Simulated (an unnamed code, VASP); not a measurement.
## Be2C3 in VASP and in the unnamed code

```
Be C
1.0
     0.00000    3.85477    3.85477
     3.85477    0.00000    3.85477
     3.85477    3.85477    0.00000
Be C
4 6
Direct
  0.50000 0.50000 0.50000
  0.25000 0.25000 0.25000
  0.75000 0.75000 0.75000
  0.00000 0.00000 0.00000
  0.28878 0.71122 0.71122
  0.71122 0.28878 0.28878
  0.71122 0.28878 0.71122
  0.28878 0.71122 0.28878
  0.71122 0.71122 0.28878
  0.28878 0.28878 0.71122
```

Alike in both runs: task relaxation of cell and atoms; functional PBE; k mesh 4 × 4 × 4; occupations gaussian, width 0.1 eV; no spin polarisation.

```csv
,VASP,unnamed code
version,VASP 6.6.1,unnamed code
potentials or method,"VASP PAW PBE potentials, release 64 (Be, C)","scalar-relativistic, plane waves, PAW"
plane-wave cutoff (eV),600,420
valence electrons in the cell,32,32
```

|  | VASP | unnamed code | unnamed code less VASP |
| --- | --- | --- | --- |
| gap on the k mesh at the Fermi level, each at its own relaxed structure (eV) | none | none | - |
| relaxed volume (Å³/atom) | 8.55 | 8.55 | +0.001 |
| relaxed cell length with the largest relative difference (Å) | 4.945 | 4.945 | +0.0002 |
| energy change over the relaxation (meV/atom) | -467 | -465 | +2.2 |

A gap of «none» marks a metal or a gap that the smearing closes.

Caveats: the volume moved by over 15 % (VASP).

Cost of the runs:

- unnamed code: 17 s of wall time on 1 thread of an Arm Neoverse N1, started by `dft run input.yaml --threads 1 --pin off --max-ram 2048MiB --backend cpu --events-out ev --progress --plain --runs-dir out`.

Each time is that of a single run on a host shared with other jobs, which can slow it. The unnamed code's time covers its whole relaxation, of 5 steps. The unnamed code was a development build. These times show the scale of the cost.
